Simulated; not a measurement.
These are results of DFT PBE, scalar-relativistic, plane waves, PAW, and for the lanthanide a 4f-in-core norm-conserving potential, in the program, not measurements. All cells share a 690 eV cutoff and Γ-centred k meshes spaced at most about 0.3 Å⁻¹ (about 0.25 or finer for metals, 2π included). Spin is collinear in cells that carry moments; the others ran without spin or lost their moments.

Each guess is relaxed in cell and atoms at zero pressure, on a coarse mesh first where it starts far from rest and then on a converged one. The steps can't lower the symmetry of the start, but it can rise. Energies are static (0 K, no zero-point motion).

Two unrelaxed guesses for TmTaSe₄:

A.

```yaml
crystal:
  lattice:
    - [0.00000, 4.36045, 4.36045]
    - [4.36045, 0.00000, 4.36045]
    - [4.36045, 4.36045, 0.00000]
  atoms:
    - { symbol: Tm, position: [0.00000, 0.00000, 0.00000] }
    - { symbol: Ta, position: [0.75000, 0.75000, 0.75000] }
    - { symbol: Se, position: [0.87309, 0.37564, 0.37564] }
    - { symbol: Se, position: [0.37564, 0.37564, 0.37564] }
    - { symbol: Se, position: [0.37564, 0.87309, 0.37564] }
    - { symbol: Se, position: [0.37564, 0.37564, 0.87309] }
```

B.

```yaml
crystal:
  lattice:
    - [4.13647, 0.00000, 0.00000]
    - [-2.06823, 3.58229, 0.00000]
    - [0.00000, 0.00000, 8.59889]
  atoms:
    - { symbol: Tm, position: [0.00000, 0.00000, 0.50000] }
    - { symbol: Ta, position: [0.00000, 0.00000, 0.00000] }
    - { symbol: Se, position: [0.33333, 0.66667, 0.74327] }
    - { symbol: Se, position: [0.33333, 0.66667, 0.25673] }
    - { symbol: Se, position: [0.66667, 0.33333, 0.74327] }
    - { symbol: Se, position: [0.66667, 0.33333, 0.25673] }
```

**Question.** Do they relax into the same structure? If not, which is lower?

**Answer.** No. B ends lower, by 0.62 eV/atom. A: F-43m at 27.6 Å³/atom → F-43m at 21.3 Å³/atom; B: P6/mmm at 21.2 Å³/atom → P6/mmm at 20.6 Å³/atom. Counting Se atoms around Ta and Tm (those within 1.25 times the shortest such distance or 1.15 times the sum of covalent radii, 1.27 where that leaves under three), the end of A and the end of B both have Tm 12, Ta 12. End of A. Conventional cell: a = 7.997 Å. Around Tm lie 12 Se at 3.32 Å and 4 Ta at 3.46 Å; around Ta lie 12 Se at 3.31 Å and 4 Tm at 3.46 Å; Se is surrounded by 6 Se at 2.81–2.84 Å, 3 Ta at 3.31 Å and 3 Tm at 3.32 Å. End of B. Conventional cell: a = 4.713 Å, c = 6.414 Å. Tm has 2 Ta at 3.21 Å and 12 Se at 3.23 Å; around Ta lie 12 Se at 3.09 Å and 2 Tm at 3.21 Å; Se is surrounded by 3 Se at 2.72 Å, 1 Se at 2.95 Å, 3 Ta at 3.09 Å, 3 Tm at 3.23 Å and 1 Se at 3.47 Å.

Ends held by symmetry can be saddle points. Neither end is the lowest form computed: that has Tm and Ta ordered on fluorite sites, space group P4/mmm (No. 123) and lies 0.76 eV/atom below the better end. Spin–orbit coupling, which can matter for Ta, is left out. The magnetic state reached may not be the lowest. Some candidate types were left out of the draw beforehand, so a known form may be missing.

The lanthanide is trivalent by construction, without f bands, f moments or other valences.
